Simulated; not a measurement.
Input

```yaml
crystal:
  lattice:
    - [0.0, 1.969707117, 1.969707117]
    - [1.969707117, 0.0, 1.969707117]
    - [1.969707117, 1.969707117, 0.0]
  atoms:
    - { symbol: Al, position: [0.0, 0.0, 0.0] }
hamiltonian:
  xc: r2scan
  pseudopotentials:
    kind: paw
    paw:
      Al: "pseudopotentials/Al.paw"
basis:
  ecutwfc: 500
  fft_grid_basis: typed
kpoints:
  mp_grid: { grid: [22, 22, 22], shift: [0, 0, 0] }
magnetization:
  spin_polarized: false
scf:
  occupations: { method: fermi_dirac, width: 0.1 }
output:
  stress: true
```

Output

```
Engine: dft, x86_64-unknown-linux-gnu
Pseudopotentials: kind: paw
Pseudopotential: Al, paw, valence charge 3, recommended cutoff 500 eV (meta_gga) 
Functional definition: r2SCAN
  parameter k0 = 0.174
  parameter k1 = 0.065
  parameter a1 = 4.9479
  exchange = r2scan_x(k0 = k0, k1 = k1, a1 = a1)
  correlation = r2scan_c
Crystal: 1 atoms, lattice volume = 15.284 Å³
Basis set: ecut = 500 eV, 387 PW (Γ), exchange–correlation on 96×96×96 points (64 copies of the dense FFT grid, shifted against one another)
Bands: 6, of which v1, the nominal top of the filled ones, is band 2 counted from 1 (1 counted from 0)
Symmetry: 48 space group operations
Space group: Fm-3m (ITA 225), of the structure as read, at distance tolerance 2.5e-5 Å
k-points: 328 of 10648
Non-local potential: Al, projectors of the file, l = 0: 2, l = 1: 2, l = 2: 1
PAW form: soft (Blöchl's): semilocal exchange-correlation on the pseudo side does not see the compensation charge
PAW frozen core: Al, regenerated for the run's functional (the file was generated under x = pbe(κ = 0.804, μ = 0.2195149727645171), c = pbe(β = 0.06672455060314922))
PAW one-centre angular grid: Al, 302 points (default); XC on 160 Gauss nodes
Initial density: superposition of atomic densities (neutral atoms: chi_scale 0, normalization atom), corrected by the library's trained network
Initial wavefunctions: pseudopotential atomic-orbital guess
Functional: x = r2scan, c = r2scan; τ floored in thin density (d = 2e-4 eV/Å³)
SCF iter   1: F=—  HF=-540.402604 eV  |F-HF|=—  |Δ(HF+E_count)|=         —  Δρ=3.08e-3  dr2=1.52e-3  dr2_τ=5.81e-3  ethr=1.77e-3  ⟨swp⟩=4.8  Hψ=17092  notcnv=0
SCF iter   2: F=—  HF=-540.409680 eV  |F-HF|=—  |Δ(HF+E_count)|=   7.08e-3  Δρ=2.25e-3  dr2=8.14e-4  dr2_τ=2.40e-6  ethr=5.07e-5  ⟨swp⟩=2.0  Hψ=6471  notcnv=0  defer=90
SCF iter   3: F=—  HF=-540.409614 eV  |F-HF|=—  |Δ(HF+E_count)|=   6.66e-5  Δρ=1.21e-3  dr2=2.27e-4  dr2_τ=7.16e-7  ethr=2.71e-5  ⟨swp⟩=1.0  Hψ=1879  notcnv=0  defer=90
SCF iter   4: F=—  HF=-540.409597 eV  |F-HF|=—  |Δ(HF+E_count)|=   1.64e-5  Δρ=4.49e-4  dr2=3.08e-5  dr2_τ=4.63e-8  ethr=7.58e-6  ⟨swp⟩=1.0  Hψ=1877  notcnv=0  defer=90
SCF iter   5: F=—  HF=-540.409596 eV  |F-HF|=—  |Δ(HF+E_count)|=   1.41e-6  Δρ=8.89e-5  dr2=1.19e-6  dr2_τ=1.61e-9  ethr=1.03e-6  ⟨swp⟩=1.0  Hψ=1878  notcnv=0  defer=90
SCF iter   6: F=-540.409596 eV  HF=-540.409596 eV  |F-HF|=3.18e-10  |Δ(HF+E_count)|=   5.55e-9  Δρ=1.05e-5  dr2=1.68e-8  dr2_τ=2.46e-11  ethr=3.33e-9  ⟨swp⟩=2.8  Hψ=5660  notcnv=0
SCF 1 converged in 6 iterations: F = -540.409596 eV  dr2 = 1.68e-8
SCF converged after 6 iterations
Free energy (F): -540.409596 eV
Harris-Foulkes:  -540.409596 eV  (|F-HF|=3.18e-10)
Internal energy: -540.398843 eV  (E = F + TS)
E sigma→0 (E₀):  -540.404220 eV
Entropy (-TS):   -0.010752 eV (-10.752 meV/atom)
Fermi energy:    8.785360 eV
--- Per-component energies (eV) ---
  E_band       = 11.561805
  E_kinetic    = 24.207556
  E_local      = 11.414805  (includes V_loc(G=0)·N_el)
  E_nonlocal   = 9.726484
  E_hartree    = 0.139692
  E_xc         = -37.212404
  E_vxc        = -31.811081  (∫ρ·V_xc dr)
  E_paw        = -473.199659  (= ΣΔE_a)
  E_vpaw       = -3.489777  (= ΣTr[D̂ρ^β])
  E_aug_tail   = -0.000001  (compensation charges beyond the density's cutoff)
  E_vtau       = 1.234434  (kinetic-family band-sum trace: ∫τ·v_τ [+ j·A + Jᵃ·Aᵃ] dr)
  E_ewald      = -75.415209
  E_core_change = -0.060108  (= ΣΔE_core)
  E_smearing   = -0.010752  (= −TS)
  E_closure    = 0.000000  (closes the sum)
  Σ components = -540.409596   (vs F -540.409596, Δ=0.00e0)
--- Stress (GPa, compression-positive) ---
        4.152870       0.000000       0.000000
       -0.000000       4.152870       0.000000
        0.000000       0.000000       4.152870
  P = ⅓ Tr σ = 4.1529 GPa (41.529 kbar)
```

Run time: the r2SCAN equation of state behind this took 7.4 s of wall time on one thread (processor not recorded). The program was a development build.
